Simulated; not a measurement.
Theory: DFT PBE, scalar-relativistic, plane waves, PAW. Settings: cutoff 420 eV, Γ-centred meshes spaced at most about 0.3 Å⁻¹, and about 0.25 Å⁻¹ or finer for metals (2π included), Gaussian smearing. No spin polarisation.

Temperature and zero-point effects are left out.

Question: Order these relaxed structures of SnGe₂ by energy, lowest first, with the energy over the lowest of them.
A. Space group Imma (No. 74), orthorhombic, a = 4.259 Å, b = 12.891 Å, c = 6.092 Å. Sn has 2 Ge at 2.69 Å and 2 Sn at 2.81 Å; Ge has 3 Ge at 2.51–2.55 Å and 1 Sn at 2.69 Å.
B. Space group Fm-3m (No. 225), cubic, a = 6.790 Å. Sn is surrounded by 8 Ge at 2.94 Å; around Ge lie 4 Sn at 2.94 Å and 6 Ge at 3.39 Å.
C. Space group R-3m (No. 166), trigonal, a = 5.244 Å, c = 8.443 Å. Around Sn lie 8 Ge at 2.90–3.03 Å; Ge is surrounded by 1 Ge at 2.65 Å, 4 Sn at 2.90–3.03 Å and 3 Ge at 3.03 Å.

Answer: A (0 meV/atom), C (144 meV/atom), B (311 meV/atom). Forms: A Imma; C R-3m; B fluorite type, Fm-3m. Counting Ge atoms around Sn (those within 1.25 times the shortest such distance or 1.15 times the sum of covalent radii): A has Sn 2; C has Sn 8; B has Sn 8. All come from invented guesses. The lowest form computed isn't among them: it has Sn and Ge ordered on diamond sites, space group P-3m1 (No. 164), 28.0 Å³/atom and lies 10 meV/atom below the best shown. Even the lowest of the cells shown lies +0.05 eV/atom against the elements.

Cells relaxed within their symmetry can be saddle points. Some candidate types were left out of the draw beforehand, so a known form may be missing.
